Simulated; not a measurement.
Theory: DFT PBE, scalar-relativistic, plane waves, PAW. Cutoff 420 eV, Γ-centred meshes of about 0.25 Å⁻¹ or finer for metals and 0.3 Å⁻¹ for insulators (2π included), Gaussian smearing. No spin polarisation.

All energies are static (0 K, no zero-point motion).

Two relaxed structures of Be3ZnSe4:

A.

```cif
data_structure
_symmetry_space_group_name_H-M 'Amm2'
_symmetry_Int_Tables_number 38
_cell_length_a 3.7552
_cell_length_b 7.5281
_cell_length_c 10.6758
_cell_angle_alpha 90.000
_cell_angle_beta 90.000
_cell_angle_gamma 90.000
_cell_volume 301.80
loop_
_atom_site_label
_atom_site_type_symbol
_atom_site_symmetry_multiplicity
_atom_site_Wyckoff_symbol
_atom_site_fract_x
_atom_site_fract_y
_atom_site_fract_z
_atom_site_occupancy
Be1 Be 4 d 0.00000 0.25072 0.12525 1
Be2 Be 2 b 0.50000 0.50000 0.37473 1
Zn1 Zn 2 b 0.50000 0.50000 0.87340 1
Se1 Se 2 a 0.00000 0.50000 0.50006 1
Se2 Se 4 e 0.50000 0.73702 0.24362 1
Se3 Se 2 a 0.00000 0.50000 0.01409 1
```

B.

```cif
data_structure
_symmetry_space_group_name_H-M 'P-43m'
_symmetry_Int_Tables_number 215
_cell_length_a 5.3190
_cell_length_b 5.3190
_cell_length_c 5.3190
_cell_angle_alpha 90.000
_cell_angle_beta 90.000
_cell_angle_gamma 90.000
_cell_volume 150.48
loop_
_atom_site_label
_atom_site_type_symbol
_atom_site_symmetry_multiplicity
_atom_site_Wyckoff_symbol
_atom_site_fract_x
_atom_site_fract_y
_atom_site_fract_z
_atom_site_occupancy
Be1 Be 3 c 0.50000 0.50000 0.00000 1
Zn1 Zn 1 a 0.00000 0.00000 0.00000 1
Se1 Se 4 e 0.26293 0.73707 0.73707 1
```

Problem. Which arrangement of the elements on these sites is preferred, and by what margin?

Solution. B is lower, by 6 meV/atom. The two share one framework of sites and differ in which element sits where. A has Be and Zn ordered on zinc blende sites, space group Amm2 (No. 38), 18.9 Å³/atom and a gap of 2.47 eV on its mesh; B has Be and Zn ordered on zinc blende sites, space group P-43m (No. 215), 18.8 Å³/atom and a gap of 2.75 eV. Counting Se atoms around Be and Zn (those within 1.25 times the shortest such distance or 1.15 times the sum of covalent radii), A and B both have Be 4, Zn 4. Both come from trial cells of a structure search, whose lowest cell (I-42m, 18.8 Å³/atom) lies 11 meV/atom below the lower of the two.

Kohn–Sham gaps at this level usually fall short of measured ones. Cells relaxed within their symmetry can be saddle points.

Run times: 3 of the runs behind this (PBE cell relaxation; inputs of 8 atoms) needed 6.8 to 49 s of wall time each, on one thread of Intel Xeon 6975P-C (Granite Rapids). Launch command: `dft run input.yaml --threads 1 --pin off --max-ram 2560MiB --backend cpu --events-out ev --progress --plain --runs-dir out`. The hosts were shared with other jobs. The program was a development build.
